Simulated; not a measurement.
**Li started on a Cl site next to Cl started in the widest void in rocksalt LiCl, 65 atoms, charge +1**

All numbers come from an electronic-structure code (PAW, plane waves, no spin–orbit coupling) at the single k point (¼, ¼, ¼) without its symmetry partners. The atoms were relaxed with PBEsol in a fixed cell; other functionals are single points on those atoms unless said otherwise. The valence top and gap of the host come from its small cell on a dense mesh, with the band extrema sought between the mesh points, lined up by the mean potential, PBEsol gap 6.34 eV, HSE06 gap 7.95 eV. The charge correction uses an assumed dielectric constant of 11.

Cell: a = 10.133 Å, b = 10.133 Å, c = 10.133 Å, α = 90.00°, β = 90.00°, γ = 90.00°.

Nearest atoms after relaxation, from the placed atom (for vacancies from the middle of the vacant sites): Cl at 2.21 Å, Cl at 2.21 Å, Cl at 2.21 Å, Cl at 2.21 Å, Li at 2.62 Å, Li at 2.62 Å, Li at 2.62 Å, Li at 2.63 Å.

Chemical potentials μ are those of reference phases of the elements at zero temperature by the same functional (the usual solids, diamond for C, grey Sn, and the molecules H2, N2, O2, F2, Cl2, Br2 and S8).

```tsv
functional	E(defect) − E(host) − Σ nμ + q·E_VBM (eV)	monopole (eV)	alignment (eV)	formation energy at E_F = VBM (eV)	moment (μB)	wall time, shared host
PBEsol	-3.49	0.18	-0.01	-3.32	0 (no spin)	14 s on NVIDIA GB300 (relaxation)
HSE06	-4.40	0.18	-0.01	-4.23	0 (no spin)	18 s on NVIDIA GB300
```

(1) How does the monopole term follow by hand for this cubic cell?

HSE06 one-electron levels near the gap (the ten most localised at most), from the host's valence top, not corrected for the charge's images:

| level (eV) | spin | filling | atoms sharing it | element of the atom with most weight |
| --- | --- | --- | --- | --- |
| -0.25 | both | 2.00 | 17.6 | Cl |
| -0.25 | both | 2.00 | 28.7 | spread |
| -0.25 | both | 2.00 | 28.7 | spread |
| -0.22 | both | 2.00 | 34.6 | spread |
| -0.22 | both | 2.00 | 34.6 | spread |
| -0.05 | both | 2.00 | 25.6 | spread |
| -0.05 | both | 2.00 | 25.6 | spread |
| -0.05 | both | 2.00 | 30.9 | spread |
| 0.02 | both | 2.00 | 34.0 | spread |
| 0.02 | both | 2.00 | 34.0 | spread |

All elements are taken at their own reference at once; growth conditions shift these energies, within the limits that competing phases set.

One k point and a cell of this size can leave errors of several tenths of an eV in such numbers.

Answers

(1) q²·α·e²/(4πε₀)/(2εL) with the Madelung constant α = 2.837 and e²/4πε₀ = 14.40 eV·Å: 1 × 2.837 × 14.40 / (2 × 11 × 10.133) = 0.18 eV.
